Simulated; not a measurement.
Input

```yaml
crystal:
  lattice:
    - [14.0, 0.0, 0.0]
    - [0.0, 14.4, 0.0]
    - [0.0, 0.0, 14.8]
  atoms:
    - { symbol: Bi, position: [0.5, 0.5, 0.5], spin: 3.0 }
  symmetry: { detect: false, time_reversal: true }
hamiltonian:
  xc: blyp
  pseudopotentials:
    kind: paw
    paw:
      Bi: "pseudopotentials/Bi.paw"
basis:
  ecutwfc: 420
  fft_grid_basis: typed
kpoints:
  mp_grid: { grid: [1, 1, 1], shift: [0, 0, 0] }
magnetization:
  spin_polarized: true
scf:
  occupations: { method: fermi_dirac, width: 0.01 }
```

Terminal output

```
Engine: dft, x86_64-unknown-linux-gnu
Pseudopotentials: kind: paw
Pseudopotential: Bi, paw, valence charge 15, recommended cutoff 420 eV (normal) 
Functional definition: BLYP
  parameter beta = 0.0042
  parameter a = 0.04918
  parameter b = 0.132
  parameter c = 0.2533
  parameter d = 0.349
  exchange = b88_x(beta = beta)
  correlation = lyp_c(a = a, b = b, c = c, d = d)
Crystal: 1 atoms, lattice volume = 2983.680 Å³
Basis set: ecut = 420 eV, 58327 PW (Γ), exchange–correlation on 192×200×200 points (8 copies of the dense FFT grid, shifted against one another)
Bands: 13, of which v1, the nominal top of the filled ones, is band 8 counted from 1 (7 counted from 0)
Symmetry: 1 space group operations
k-points: 1
Non-local potential: Bi, projectors of the file, l = 0: 2, l = 1: 2, l = 2: 2, l = 3: 2
PAW form: soft (Blöchl's): semilocal exchange-correlation on the pseudo side does not see the compensation charge
PAW frozen core: Bi, regenerated for the run's functional, and the local potential with it (the file was generated under x = pbe(κ = 0.804, μ = 0.2195149727645171), c = pbe(β = 0.06672455060314922))
PAW one-centre angular grid: Bi, 590 points (default); XC on 64 Gauss nodes
Initial density: superposition of atomic densities (neutral atoms: chi_scale 0, normalization atom)
Starting moments: Σ|m| = 3 μB on 1 of 1 site
Initial wavefunctions: pseudopotential atomic-orbital guess
Functional: x = b88, c = lyp
iter 1 solved again at ethr=1.43e-5 eV; its pass at ethr=3.10e-3 eV (dr2=2.15e-3 eV) is discarded
SCF iter   1: F=—  HF=-12422.098625 eV  |F-HF|=—  |Δ(HF+E_count)|=         —  Δρ=1.05e-2 (↑1.05e-2 ↓1.03e-2)  dr2=2.43e-3  dr2_m=2.94e0  M=3.000 μB ∫|m|=3.000 μB  β_m=0.30  ethr=1.43e-5  ⟨swp⟩=6.0  Hψ=281  notcnv=0
spin=Collinear: Resta preconditioning applied to the charge; magnetization (m = ρ↑ − ρ↓) channel mixes plain (no charge-response kernel on spin).
SCF iter   2: F=—  HF=-12422.596246 eV  |F-HF|=—  |Δ(HF+E_count)|=   4.98e-1  Δρ=7.45e-3 (↑7.45e-3 ↓7.32e-3)  dr2=1.03e-3  dr2_m=1.49e0  M=3.000 μB ∫|m|=3.000 μB  β_m=0.30  ethr=1.43e-5  ⟨swp⟩=3.5  Hψ=63  notcnv=0
spin-set hold released at iteration 2 (site moments show no strong build): the magnetisation degrees of freedom join the quasi-Newton model from the next iteration; the mixer history was kept
SCF iter   3: F=—  HF=-12422.845525 eV  |F-HF|=—  |Δ(HF+E_count)|=   2.49e-1  Δρ=5.26e-3 (↑5.25e-3 ↓5.26e-3)  dr2=3.05e-5  dr2_m=7.55e-1  M=3.000 μB ∫|m|=3.000 μB  β_m=0.06  ethr=6.87e-6  ⟨swp⟩=5.0  Hψ=77  notcnv=0
SCF iter   4: F=—  HF=-12422.935534 eV  |F-HF|=—  |Δ(HF+E_count)|=   9.00e-2  Δρ=4.25e-3 (↑4.21e-3 ↓4.25e-3)  dr2=9.01e-5  dr2_m=4.88e-1  M=3.000 μB ∫|m|=3.000 μB  β_m=0.43  ethr=2.03e-7  ⟨swp⟩=5.0  Hψ=85  notcnv=0
SCF iter   5: F=—  HF=-12423.094879 eV  |F-HF|=—  |Δ(HF+E_count)|=   1.59e-1  Δρ=8.95e-4 (↑8.39e-4 ↓8.95e-4)  dr2=2.08e-4  dr2_m=2.05e-2  M=3.000 μB ∫|m|=3.000 μB  β_m=0.70  ethr=2.03e-7  ⟨swp⟩=7.5  Hψ=103  notcnv=0
SCF iter   6: F=—  HF=-12423.102307 eV  |F-HF|=—  |Δ(HF+E_count)|=   7.43e-3  Δρ=1.38e-5 (↑1.20e-5 ↓1.38e-5)  dr2=3.77e-6  dr2_m=2.41e-6  M=3.000 μB ∫|m|=3.000 μB  β_m=0.79  ethr=2.03e-7  ⟨swp⟩=7.0  Hψ=94  notcnv=0  defer=2
SCF iter   7: F=—  HF=-12423.102331 eV  |F-HF|=—  |Δ(HF+E_count)|=   2.37e-5  Δρ=2.07e-6 (↑2.07e-6 ↓1.90e-6)  dr2=1.01e-7  dr2_m=7.29e-8  M=3.000 μB ∫|m|=3.000 μB  β_m=0.86  ethr=2.51e-8  ⟨swp⟩=3.0  Hψ=54  notcnv=0  defer=3
iter 8 did not close the SCF: its close was put off for the exchange–correlation potential of the local minority spin (scf_convergence_deferred on its scf_iter line)
SCF iter   8: F=-12423.102331 eV  HF=-12423.102331 eV  |F-HF|=2.87e-8  |Δ(HF+E_count)|=   4.27e-7  Δρ=5.45e-7 (↑5.45e-7 ↓4.72e-7)  dr2=3.48e-8  dr2_m=7.26e-10  M=3.000 μB ∫|m|=3.000 μB  β_m=0.71  ethr=6.67e-10  ⟨swp⟩=3.0  Hψ=53  notcnv=0
Mixer restart at iter 8: flushing history
SCF iter   9: F=—  HF=-12423.102331 eV  |F-HF|=—  |Δ(HF+E_count)|=         —  Δρ=6.21e-8 (↑4.85e-8 ↓6.21e-8)  dr2=1.91e-10  dr2_m=2.72e-11  M=3.000 μB ∫|m|=3.000 μB  β_m=0.71  ethr=6.67e-10  ⟨swp⟩=3.0  Hψ=43  notcnv=0  defer=3
iter 10 did not close the SCF: its close was put off for the readings that it lacked (scf_convergence_deferred on its scf_iter line)
SCF iter  10: F=-12423.102331 eV  HF=-12423.102331 eV  |F-HF|=5.35e-10  |Δ(HF+E_count)|=   2.57e-9  Δρ=2.12e-8 (↑1.61e-8 ↓2.12e-8)  dr2=1.88e-11  dr2_m=2.08e-12  M=3.000 μB ∫|m|=3.000 μB  β_m=0.85  ethr=1.27e-12  ⟨swp⟩=3.0  Hψ=53  notcnv=0
iter 11 did not close the SCF: its close was put off for the readings that it lacked (scf_convergence_deferred on its scf_iter line)
SCF iter  11: F=-12423.102331 eV  HF=-12423.102331 eV  |F-HF|=7.28e-12  |Δ(HF+E_count)|=  6.26e-10  Δρ=4.90e-9 (↑4.49e-9 ↓4.90e-9)  dr2=4.71e-12  dr2_m=2.15e-14  M=3.000 μB ∫|m|=3.000 μB  β_m=0.69  ethr=1.00e-12  ⟨swp⟩=1.0  Hψ=58  notcnv=0
iter 12 did not close the SCF: its close was put off for the readings that it lacked (scf_convergence_deferred on its scf_iter line)
SCF iter  12: F=-12423.102331 eV  HF=-12423.102331 eV  |F-HF|=3.64e-12  |Δ(HF+E_count)|=  1.46e-11  Δρ=5.50e-10 (↑5.36e-10 ↓5.50e-10)  dr2=2.15e-14  dr2_m=2.50e-15  M=3.000 μB ∫|m|=3.000 μB  β_m=0.68  ethr=1.00e-12  ⟨swp⟩=1.0  Hψ=57  notcnv=0
iter 13 did not close the SCF: its close was put off for the readings that it lacked (scf_convergence_deferred on its scf_iter line)
SCF iter  13: F=-12423.102331 eV  HF=-12423.102331 eV  |F-HF|=3.64e-12  |Δ(HF+E_count)|=  7.28e-12  Δρ=2.01e-10 (↑2.01e-10 ↓1.65e-10)  dr2=6.56e-16  dr2_m=3.33e-16  M=3.000 μB ∫|m|=3.000 μB  β_m=0.71  ethr=1.00e-12  ⟨swp⟩=1.0  Hψ=57  notcnv=0
iter 14 did not close the SCF: its close was put off for the readings that it lacked (scf_convergence_deferred on its scf_iter line)
SCF iter  14: F=-12423.102331 eV  HF=-12423.102331 eV  |F-HF|=0.00e0  |Δ(HF+E_count)|=  3.64e-12  Δρ=9.25e-11 (↑9.25e-11 ↓7.84e-11)  dr2=6.64e-16  dr2_m=3.53e-17  M=3.000 μB ∫|m|=3.000 μB  β_m=0.80  ethr=1.00e-12  ⟨swp⟩=1.0  Hψ=57  notcnv=0
SCF iter  15: F=-12423.102331 eV  HF=-12423.102331 eV  |F-HF|=5.46e-12  |Δ(HF+E_count)|=  5.46e-12  Δρ=2.15e-11 (↑2.15e-11 ↓1.67e-11)  dr2=3.19e-17  dr2_m=1.82e-18  M=3.000 μB ∫|m|=3.000 μB  ethr=1.00e-12  ⟨swp⟩=1.0  Hψ=57  notcnv=0
SCF 1 converged in 15 iterations: F = -12423.102331 eV  dr2 = 3.19e-17
iteration 15: the least curvature of the free energy that was read at this close is 0.858 (0.979 in the run's own bands): not negative
SCF converged after 15 iterations
Magnetization: 3.0000 μB (9.0000 up, 6.0000 down)
Absolute magnetization: 3.0153 μB (∫|ρ↑−ρ↓|, with the PAW one-centre terms)
Spin contamination: 0.0008 ħ² per cell (⟨S²⟩ above its minimum at these occupations)
Per-site moments (μB) at R_I (Å): [(2.99993544295375, 5.775)]
Free energy (F): -12423.102331 eV
Harris-Foulkes:  -12423.102331 eV  (|F-HF|=5.46e-12)
Internal energy: -12423.102331 eV  (E = F + TS)
E sigma→0 (E₀):  -12423.102331 eV
Fermi energy:    -4.063358 eV
--- Per-component energies (eV) ---
  E_band       = -306.195474
  E_kinetic    = 301.877674
  E_local      = -3499.024994  (includes V_loc(G=0)·N_el)
  E_nonlocal   = 555.689816
  E_hartree    = 1378.540084
  E_xc         = -147.203584
  E_vxc        = -138.827062  (∫ρ·V_xc dr)
  E_paw        = -10693.876126  (= ΣΔE_a)
  E_vpaw       = -282.990562  (= ΣTr[D̂ρ^β])
  E_aug_tail   = -0.000514  (compensation charges beyond the density's cutoff)
  E_ewald      = -319.019804
  E_core_change = -0.084883  (= ΣΔE_core)
  E_smearing   = -0.000000  (= −TS)
  E_closure    = 0.000000  (closes the sum)
  Σ components = -12423.102331   (vs F -12423.102331, Δ=0.00e0)
--- Band table (eV) ---
  k-point 0 ↑: bands = ["-26.5540", "-26.5540", "-26.5540", "-26.5540", "-26.5540", "-14.5309", "-4.7157", "-4.7157", "-4.7157", "-0.4976", "0.4291", "0.5509", "0.5827"]
  k-point 0 ↓: bands = ["-26.2834", "-26.2834", "-26.2834", "-26.2834", "-26.2834", "-13.3305", "-3.4111", "-3.4111", "-3.4110", "-0.1231", "0.5579", "0.7691", "0.7700"]
```

Launched by

```sh
dft run input.yaml --threads 4 --pin off --max-ram 8192MiB --backend cpu --events-out ev --progress --plain --runs-dir out
```

On 4 threads of Intel(R) Xeon(R) 6975P-C (Granite Rapids) (shared host) this took about 20 s of wall time and 75 s of CPU time, with 1.7 GiB at the peak.
